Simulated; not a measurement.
Computed with DFT PBE, scalar-relativistic, plane waves, PAW. Settings: cutoff 420 eV, Γ-centred meshes spaced at most about 0.3 Å⁻¹, and about 0.25 Å⁻¹ or finer for metals (2π included), Gaussian smearing. No spin polarisation.

Temperature and zero-point effects are left out.

**Question.** Order these relaxed structures of Be2CdO3 by energy, lowest first, with the energy over the lowest of them.
A.

```
Be Cd O
1.0
     2.61844    1.51175    3.81968
    -2.61844    1.51175    3.81968
     0.00000   -3.02351    3.81968
Be Cd O
2 1 3
Direct
  0.80260 0.80260 0.80260
  0.19740 0.19740 0.19740
  0.00000 0.00000 0.00000
  0.00000 0.50000 0.00000
  0.50000 0.00000 0.00000
  0.00000 0.00000 0.50000
```

B.

```
Be Cd O
1.0
     5.17569    0.00000    0.00000
    -2.58785    4.48228    0.00000
     0.00000    0.00000    3.11990
Be Cd O
2 1 3
Cartesian
  2.5878 1.4941 0.0000
  0.0000 2.9882 0.0000
  0.0000 0.0000 1.5600
  2.5878 0.0000 0.0000
  -1.2939 2.2411 0.0000
  1.2939 2.2411 0.0000
```

C.

```
Be Cd O
1.0
     2.93934    0.00000    0.00000
    -1.46967    2.54554    0.00000
     0.00000    0.00000    7.76722
Be Cd O
2 1 3
Direct
  0.66667 0.33333 0.63391
  0.33333 0.66667 0.35468
  0.00000 0.00000 0.00460
  0.66667 0.33333 0.83656
  0.33333 0.66667 0.56023
  0.00000 0.00000 0.28503
```

**Answer.** C (0 meV/atom), B (259 meV/atom), A (291 meV/atom). Forms: C P3m1; B P6/mmm; A R-3m. Counting O atoms around Be and Cd (those within 1.25 times the shortest such distance or 1.15 times the sum of covalent radii, 1.27 where that leaves under three; a plus sign parts nearer from farther groups; the shortest distance is added where it exceeds 1.18 times the sum of covalent radii): C has Be 1+3, Cd 4; B has Be 3, Cd 12 from 3.0 Å; A has Be 3, Cd 6. All come from invented guesses. The lowest form computed isn't among them: it has Be and Cd ordered on wurtzite sites, space group Cmc2_1 (No. 36), 9.3 Å³/atom and lies 251 meV/atom below the best shown.

Weakly bound directions are ill-defined at this level, which has no dispersion term (P6/mmm), and this can change margins and order among such cells. Cells relaxed within their symmetry can be saddle points. Some structure types and database cells were kept out of the candidates from the start, so a known form may be missing.
